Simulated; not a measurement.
This input for FeP, relaxed from a rocksalt start to space group I4/mmm (read at 0.02 Å) was spoiled on purpose:

```yaml
crystal:
  lattice:
    - [-3.546274895614e-27, 2.40050526695, 2.4005052669]
    - [4.7623504345, 2.40050526695, 2.4005052669]
    - [4.7623504345, 4.80101053385, -5.000076484862e-11]
  atoms:
    - { symbol: Fe, position: [0.5, 0.5, 0.0], spin: 2.5 }
    - { symbol: P, position: [0.0, 0.0, 0.0] }
    - { symbol: Fe, position: [0.5, 0.5, 0.5], spin: -2.5 }
    - { symbol: P, position: [0.0, 0.0, 0.5] }
basis:
  ecutwfc: 500
  ecutrho_ratio: 4
kpoints:
  mp_grid: { grid: [12, 12, 6] }
hamiltonian:
  xc: r2scan
scf:
  occupations: { method: gaussian, width: 0.05 }
  max_iter: 80
output:
  forces: true
  stress: true
magnetization:
  spin_polarized: [1, 2]
```

Launched as:
```sh
dft run input.yaml --threads 2 --pin off --max-ram 2662MiB --backend cpu --events-out ev --progress --plain --runs-dir out
```

Q: What is wrong with it?

A: A value of the wrong type. Against the sound input: magnetization.spin_polarized: true → [1, 2] (the cap on iterations is only a precaution).

What the program printed:

```
Error: YAML parse error: error: line 25 column 19: expected string scalar
  --> <input>:25:19
   |
```

The input was refused before any iteration. It ran for 0.02 s on 2 threads of Arm Neoverse V2 (shared host), peak memory 0.022 GiB. The run before the change (r²SCAN, 500 eV, 12×12×6 mesh) gave:

| run | P (GPa) | gap on the mesh (eV) | cell moment (μB) | largest force component (eV/Å) |
| --- | --- | --- | --- | --- |
| sound | 0.0 | metal | 0.00 | 0.000 |

The start was a prototype's sites filled with these elements. The Crystallography Open Database lists the compound in space groups Pna21, Pnma, so this is a trial structure.

Of that run: The run wasn't fully tested for a lower electronic state.
